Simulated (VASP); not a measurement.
# Ag (Fd-3m) in VASP: single point with PBE

Aim: the single point of Ag with PBE.

Program: VASP 6.6.1. These are calculated values, not measurements. Logs are shortened: lines on timing, memory, paths and dates and some standing lists are left out, and cuts for length are marked.

## 1. The structure

Symmetry: Fd-3m, No. 227, cubic system. Conventional cell: a = 6.217 Å, b = 6.217 Å, c = 6.217 Å, α = 90.00°, β = 90.00°, γ = 90.00°. Around Ag (site symmetry -43m) lie 4 Ag at 2.69 Å.

This isn't the form of Ag at room conditions, which is fcc.

## 2. Single point, PBE

The input, INCAR:

```
SYSTEM = Ag
PREC     = Accurate       ! precision mode
ENCUT    = 520            ! plane-wave cutoff, eV
EDIFF    = 1E-6           ! SCF threshold, eV
ISMEAR   = -1             ! smearing method
SIGMA    = 0.05           ! smearing width, eV
LREAL    = .FALSE.        ! projectors in reciprocal space
LASPH    = .TRUE.         ! aspherical terms in the spheres
NELM     = 100            ! most SCF steps
ALGO     = Normal         ! electronic algorithm
ISIF     = 2              ! what is computed and relaxed
LWAVE    = .FALSE.        ! write WAVECAR
LCHARG   = .TRUE.         ! write CHGCAR
GGA      = PE             ! functional
LELF     = .TRUE.         ! ELF
LVHAR    = .TRUE.       
NBANDS   = 18             ! bands
```

The input, KPOINTS:

```
Automatic mesh
0
G
  11 11 11
  0 0 0
```

The input, POSCAR:

```
Ag
1.0
    0.0000000000      3.1083587222      3.1083587222
    3.1083587222      0.0000000000      3.1083587222
    3.1083587222      3.1083587222      0.0000000000
Ag
2
Direct
    0.0000000000      0.0000000000      0.0000000000
    0.2500000000      0.2500000000      0.2500000000
```

Potentials or basis: VASP PAW PBE potentials, release 64 (Ag).

Command:

```console
> cat potpaw_PBE.64/Ag/POTCAR > POTCAR
> mpirun -np 1 vasp_std > vasp.out
```

OUTCAR:

```text
SYSTEM = Ag
   PREC = Accurate
   ENCUT = 520
   EDIFF = 1E-6
   ISMEAR = -1
   LREAL = .FALSE.
   LASPH = .TRUE.
   NELM = 100
   ISIF = 2
   GGA = PE

 ion  position               nearest neighbor table
   1  0.000  0.000  0.000-   2 2.69   2 2.69   2 2.69   2 2.69
   2  0.250  0.250  0.250-   1 2.69   1 2.69   1 2.69   1 2.69

  LATTYP: Found a face centered cubic cell.
 ALAT       =     6.2167174444

  Lattice vectors:

 A1 = (   0.0000000000,   3.1083587222,   3.1083587222)
 A2 = (   3.1083587222,   0.0000000000,   3.1083587222)
 A3 = (   3.1083587222,   3.1083587222,   0.0000000000)

Analysis of symmetry for initial positions (statically):
=====================================================================
 Subroutine PRICEL returns:
 Original cell was already a primitive cell.

 Routine SETGRP: Setting up the symmetry group for a
 face centered cubic supercell.

 Subroutine GETGRP returns: Found 48 space group operations
 (whereof 24 operations were pure point group operations)
 out of a pool of 48 trial point group operations.

The static configuration has the point symmetry T_d .
 The point group associated with its full space group is O_h .

Analysis of symmetry for dynamics (positions and initial velocities):
=====================================================================
 Subroutine PRICEL returns:
 Original cell was already a primitive cell.

 Routine SETGRP: Setting up the symmetry group for a
 face centered cubic supercell.

 Subroutine GETGRP returns: Found 48 space group operations
 (whereof 24 operations were pure point group operations)
 out of a pool of 48 trial point group operations.

The dynamic configuration has the point symmetry T_d .
 The point group associated with its full space group is O_h .

 Subroutine INISYM returns: Found 48 space group operations
 (whereof 24 operations are pure point group operations),
 and found     1 'primitive' translations

----------------------------------------------------------------------------------------

                                     Primitive cell

  volume of cell :      60.0653

  direct lattice vectors                    reciprocal lattice vectors
     0.000000000  3.108358722  3.108358722    -0.160856595  0.160856595  0.160856595
     3.108358722  0.000000000  3.108358722     0.160856595 -0.160856595  0.160856595
     3.108358722  3.108358722  0.000000000     0.160856595  0.160856595 -0.160856595

  length of vectors
     4.395883062  4.395883062  4.395883062     0.278611795  0.278611795  0.278611795

  position of ions in fractional coordinates (direct lattice)
     0.000000000  0.000000000  0.000000000
     0.250000000  0.250000000  0.250000000

  ion indices of the primitive-cell ions
   primitive index   ion index
                 1           1
                 2           2

----------------------------------------------------------------------------------------

 KPOINTS: Automatic mesh

Automatic generation of k-mesh.
 Grid dimensions read from file:
 generate k-points for:   11   11   11

 Generating k-lattice:

  Cartesian coordinates                     Fractional coordinates (reciprocal lattice)
    -0.014623327  0.014623327  0.014623327     0.090909091  0.000000000  0.000000000
     0.014623327 -0.014623327  0.014623327     0.000000000  0.090909091  0.000000000
     0.014623327  0.014623327 -0.014623327     0.000000000  0.000000000  0.090909091

  Length of vectors
     0.025328345  0.025328345  0.025328345

  Shift w.r.t. Gamma in fractional coordinates (k-lattice)
     0.000000000  0.000000000  0.000000000

 Subroutine IBZKPT returns following result:
 ===========================================

 Found     56 irreducible k-points:

 Following reciprocal coordinates:
            Coordinates               Weight
  0.000000  0.000000  0.000000      1.000000
  0.090909  0.000000  0.000000      8.000000
  0.181818  0.000000  0.000000      8.000000
  0.272727  0.000000  0.000000      8.000000
  0.363636  0.000000  0.000000      8.000000
  0.454545  0.000000  0.000000      8.000000
[... 16 lines left out ...]
 -0.272727  0.181818  0.000000     24.000000
 -0.181818  0.181818  0.000000     12.000000
 [... further k-points ...]
   k-points           NKPTS =     56   k-points in BZ     NKDIM =     56   number of bands    NBANDS=     18
   number of dos      NEDOS =    301   number of ions     NIONS =      2
   total plane-waves  NPLWV =  46656
   dimension x,y,z NGX =    36 NGY =   36 NGZ =   36
   dimension x,y,z NGXF=    72 NGYF=   72 NGZF=   72
   ions per type =               2
   NGX,Y,Z   is equivalent  to a cutoff of  13.61, 13.61, 13.61 a.u.
   NGXF,Y,Z  is equivalent  to a cutoff of  27.23, 27.23, 27.23 a.u.
 SYSTEM =  Ag
   PREC   = accura    normal or accurate (medium, high low for compatibility)
   ISTART =      0    job   : 0-new  1-cont  2-samecut
   ICHARG =      2    charge: 1-file 2-atom 10-const
   ISPIN  =      1    spin polarized calculation?
   LNONCOLLINEAR =      F non collinear calculations
   LSORBIT =      F    spin-orbit coupling
   LASPH  =      T    aspherical Exc in radial PAW
   ENCUT  =  520.0 eV  38.22 Ry    6.18 a.u.   8.17  8.17  8.17*2*pi/ulx,y,z
   NELM   =    100;   NELMIN=  2; NELMDL= -5     # of ELM steps
   EDIFF  = 0.1E-05   stopping-criterion for ELM
   LREAL  =      F    real-space projection
   EDIFFG = 0.1E-04   stopping-criterion for IOM
   NSW    =      0    number of steps for IOM
   IBRION =     -1    ionic relax: 0-MD 1-quasi-New 2-CG
   NFREE  =      0    steps in history (QN), initial steepest desc. (CG)
   ISIF   =      2    stress and relaxation
   ISYM   =      2    0-nonsym 1-usesym 2-fastsym
   POTIM  = 0.5000    time-step for ionic-motion
   TEBEG  =    0.0;   TEEND  =   0.0 temperature during run
   PSTRESS=    0.0 pullay stress
   NELECT =      22.0000    total number of electrons
   NUPDOWN=      -1.0000    fix difference up-down
   EMIN   =  10.00;   EMAX   =-10.00  energy-range for DOS
   EFERMI =   0.00;   METHOD = LEGACY
   ISMEAR =    -1;   SIGMA  =   0.05  broadening in eV -4-tet -1-fermi 0-gaus
   EFERMI_NEDOS =   21; number of points for ismear=-14 and -15
   IALGO  =     38    algorithm
   IMIX   =      4    mixing-type and parameters
     AMIX     =   0.40;   BMIX     =  1.00
     AMIX_MAG =   1.60;   BMIX_MAG =  1.00
  volume/ion in A,a.u.               =      30.03       202.67
  Fermi-wavevector in a.u.,A,eV,Ry     =   1.171317  2.213469 18.666982  1.371984
  Thomas-Fermi vector in A             =   2.307763
   LORBIT       =      0    0 simple, 1 ext, 2 COOP (PROOUT), +10 PAW based schemes
   GGA     = PE    functional components
   LHFCALC =     F    Hartree Fock is set to
   AEXX    =    0.0000 exact exchange contribution
   IVDW    =     0    specifies the selected vdW correction
   LEPSILON=     F    determine dielectric tensor
   LRPA    =     F    only Hartree local field effects (RPA)
 non-spin polarized calculation
  energy-cutoff  :      520.00
  volume of cell :       60.07
 maximum number of plane-waves:      1639
 NGX is ok and might be reduce to    36
   NGX = 17   NGY = 17   NGZ = 17

 number of electron      21.9999999 magnetization

 Free energy of the ion-electron system (eV)
  ---------------------------------------------------
  ext. energy  EPLUGINS =         0.00000000
  ---------------------------------------------------
  free energy    TOTEN  =        -3.87845459 eV

  energy without entropy =       -3.87452401  energy(sigma->0) =       -3.87648930

 E-fermi :   2.6767     XC(G=0):  -8.8365

 val. band max:        2.5999566992   @ k =  -0.4545   0.1818   0.0000
 cond. band min:       2.7473497925   @ k =  -0.2727   0.4545   0.1818
 fundamental gap:      0.1473930933
 Fermi energy:         2.6767138834

 k-point     1 :       0.0000    0.0000    0.0000
  band No.  band energies     occupation
      1      -1.9996      2.00000
      2      -1.8225      2.00000
      3      -1.8225      2.00000
      4      -1.8225      2.00000
      5      -1.8208      2.00000
      6      -1.8208      2.00000
[... 10 lines left out ...]
     17      11.8259      0.00000
     18      12.3094      0.00000

 k-point     2 :       0.0909    0.0000    0.0000
  band No.  band energies     occupation
      1      -1.9151      2.00000
      2      -1.9042      2.00000
      3      -1.9042      2.00000
      4      -1.8171      2.00000
      5      -1.7207      2.00000
      6      -1.7207      2.00000
[... 10 lines left out ...]
     17      12.3642      0.00000
     18      12.9016      0.00000

 k-point     3 :       0.1818    0.0000    0.0000
  band No.  band energies     occupation
      1      -1.9524      2.00000
      2      -1.9524      2.00000
      3      -1.8394      2.00000
      4      -1.6572      2.00000
      5      -1.6300      2.00000
      6      -1.6300      2.00000
[... 10 lines left out ...]
     17      12.9139      0.00000
     18      13.3251      0.00000

 k-point     4 :       0.2727    0.0000    0.0000
  band No.  band energies     occupation
      1      -1.9616      2.00000
      2      -1.9616      2.00000
      3      -1.8333      2.00000
      4      -1.5839      2.00000
      5      -1.5839      2.00000
      6      -1.4282      2.00000
[... 375 lines left out ...]
      4      -1.5649      2.00000
      5      -1.3674      2.00000
      6      -1.3179      2.00000
[... 10 lines left out ...]
     17      13.5639      0.00000
     18      15.6382      0.00000

 k-point    23 :      -0.2727    0.1818    0.0000
  band No.  band energies     occupation
      1      -2.0408      2.00000
      2      -2.0004      2.00000
      3      -1.7103      2.00000
      4      -1.6405      2.00000
      5      -1.3493      2.00000
      6      -1.3060      2.00000
[... 10 lines left out ...]
     17      13.3497      0.00000
     18      14.4389      0.00000

 k-point    24 :      -0.1818    0.1818    0.0000
  band No.  band energies     occupation
      1      -2.0505      2.00000
      2      -1.9363      2.00000
      3      -1.7932      2.00000
      4      -1.6364      2.00000
      5      -1.4129      2.00000
      6      -1.3653      2.00000
[... 10 lines left out ...]
     17      13.0506      0.00000
     18      13.2611      0.00000

 [... further k-points ...]

------------------------ aborting loop because EDIFF is reached ----------------------------------------

  FORCE on cell =-STRESS in cart. coord.  units (eV):
  Direction    XX          YY          ZZ          XY          YZ          ZX
  --------------------------------------------------------------------------------------
  -------------------------------------------------------------------------------------
  Total       -0.0185935     -0.0185935     -0.0185935      0.0000000     -0.0000000      0.0000000
  in kB       -0.4959608     -0.4959608     -0.4959608      0.0000000     -0.0000000      0.0000000
  external PRESSURE =      -0.4959608 kB  Pullay stress =       0.0000000 kB

 VOLUME and BASIS-vectors are now :
 -----------------------------------------------------------------------------
  energy-cutoff  :      520.00
  volume of cell :       60.07
      direct lattice vectors                 reciprocal lattice vectors
     0.000000000  3.108358722  3.108358722    -0.160856595  0.160856595  0.160856595
     3.108358722  0.000000000  3.108358722     0.160856595 -0.160856595  0.160856595
     3.108358722  3.108358722  0.000000000     0.160856595  0.160856595 -0.160856595

 POSITION                                       TOTAL-FORCE (eV/Angst)
 -----------------------------------------------------------------------------------
      0.00000      0.00000      0.00000        -0.000000     -0.000000     -0.000000
      1.55418      1.55418      1.55418         0.000000      0.000000      0.000000
 -----------------------------------------------------------------------------------
    total drift:                                0.000000      0.000000      0.000000

  FREE ENERGIE OF THE ION-ELECTRON SYSTEM (eV)
  ---------------------------------------------------
  free  energy   TOTEN  =        -3.8784545879 eV

  energy  without entropy=       -3.8745240110  energy(sigma->0) =       -3.87648930
```

Run time: 22 s. Hardware: 1 thread of Intel Xeon 6975P-C (Granite Rapids), shared host; peak memory 0.21 GiB.

What came out:

| Property | Result |
| --- | --- |
| Free energy | -3.8785 eV |
| Pressure | 0.0 GPa |
| Band gap on the k mesh | none (metal or under the smearing width) |
